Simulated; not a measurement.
## Mo₃S₄ under strain — coordination and ³³S quadrupole coupling

Cell: a structure deposited in the COD, relaxed with PBE at fixed cell and then changed (z compressed by 2 %, ions relaxed).

```
Mo S
1.0
     4.60000    2.65581    3.55414
    -4.60000    2.65581    3.55414
     0.00000   -5.31162    3.55414
Mo S
6 8
Direct
  0.21032 0.40481 0.54834
  0.54834 0.21032 0.40481
  0.40481 0.54834 0.21032
  0.78968 0.59519 0.45166
  0.45166 0.78968 0.59519
  0.59519 0.45166 0.78968
  0.21334 0.21334 0.21334
  0.78666 0.78666 0.78666
  0.38432 0.13283 0.73578
  0.73578 0.38432 0.13283
  0.13283 0.73578 0.38432
  0.61568 0.86717 0.26422
  0.26422 0.61568 0.86717
  0.86717 0.26422 0.61568
```

Atom numbers follow the list; atoms alike are taken as one site, whose name carries the number of the first.

All values are calculated (DFT, PBE, plane waves and PAW, scalar-relativistic, 420 eV cutoff, Γ-centred 6×6×6 k-points, Fermi–Dirac smearing 0.05 eV), not measured.

Q(³³S) = -69.40 mb.

(1) Order the S environments from the weakest to the strongest quadrupole coupling.
A. S9: 4 Mo at 2.40–2.45 Å
B. S7: 3 Mo at 2.43 Å

Answers

(1) B (1.77 MHz, η = 0.00), A (7.14 MHz, η = 0.93).

An axis of threefold or higher order runs through S7, so V_zz lies along it and η is zero.

With no gap above 0.1 eV, as in a metal, the gradients can converge slowly in k. Without spin–orbit coupling (the program notes it for Mo) the gradients can shift by some per cent, and by up to a factor of two, as the program warns.

Run time: the run behind this (14 atoms in its input) took 67 s on 4 threads of Intel Xeon Platinum 8259CL (Skylake/Cascade Lake), with a peak memory of 1.3 GiB. The command was `dft run input.yaml --threads 4 --pin off --max-ram 8192MiB --backend cpu --events-out ev --progress --plain --runs-dir out`. The host was shared with other jobs. The program was a development build.
